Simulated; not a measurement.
The elements of this relaxed trial crystal are hidden behind letters.

```
lattice vectors (Å)
   1.9340   -3.7664    0.0000
   1.9340    3.7664    0.0000
   0.0000    0.0000    4.0062
fractional positions
X 0.0000 0.0000 0.0000
Z 0.3394 0.6606 0.5000
Z 0.6606 0.3394 0.5000
```

Level of theory: DFT PBE, scalar-relativistic, plane waves, PAW, and for the lanthanide a 4f-in-core norm-conserving potential. The final run on the 3-atom cell used 690 eV, a Γ-centred 14×14×12 mesh, 0.10 eV smearing and no spin polarisation.

* Space group: Cmmm (No. 65)
* Conventional cell: a = 3.868 Å, b = 7.533 Å, c = 4.006 Å
* Volume per atom: 19.46 Å³
* Density: 6.12 g/cm³
* Energy over the elements: −0.53 eV/atom
* Gap on the 14×14×12 mesh of the 3-atom cell: 0 eV (a metal)

Energies are uncorrected and count from the elements' standard states at the same level.

Q: X is a lanthanide and Z is a p-block element of period 3. Which elements are they?

A: X = Tb, Z = Si, so the formula is TbSi2. Density times volume gives a mean mass of 6.12 × 19.46/1.6605 = 71.7 u per atom, and this set has 71.7 u. Tb is surrounded by 8 Si at 3.04 Å and 4 Si at 3.25 Å; around Si lie 3 Si at 2.36–2.42 Å, 4 Tb at 3.04 Å and 2 Tb at 3.25 Å. Other sets within the hints have nearly the same mass, so mass alone doesn't settle it; this one was computed.

This cell was reached by moving the atoms of another relaxed cell at random and relaxing again, last within the group found; it had no such test of its own.

The lanthanide is trivalent by construction, without f bands, f moments or other valences. The reference runs of the other elements, and any phases without the lanthanide, used 420 eV, which shifts energies against them by under 10 meV/atom. The lanthanide's reference is the lowest of its hcp, dhcp and fcc cells.

Wall time of the runs with 3 atoms in the input, where recorded: PBE single point, 3.3 s; PBE cell relaxation, 4.4 min. They ran on one thread of Arm Neoverse V2. Launch command: `dft run input.yaml --threads 1 --pin off --max-ram 2560MiB --backend cpu --events-out ev --progress --plain --runs-dir out`. The times give a sense of scale, and aren't a controlled comparison. The hosts were shared, and the program was a development build.
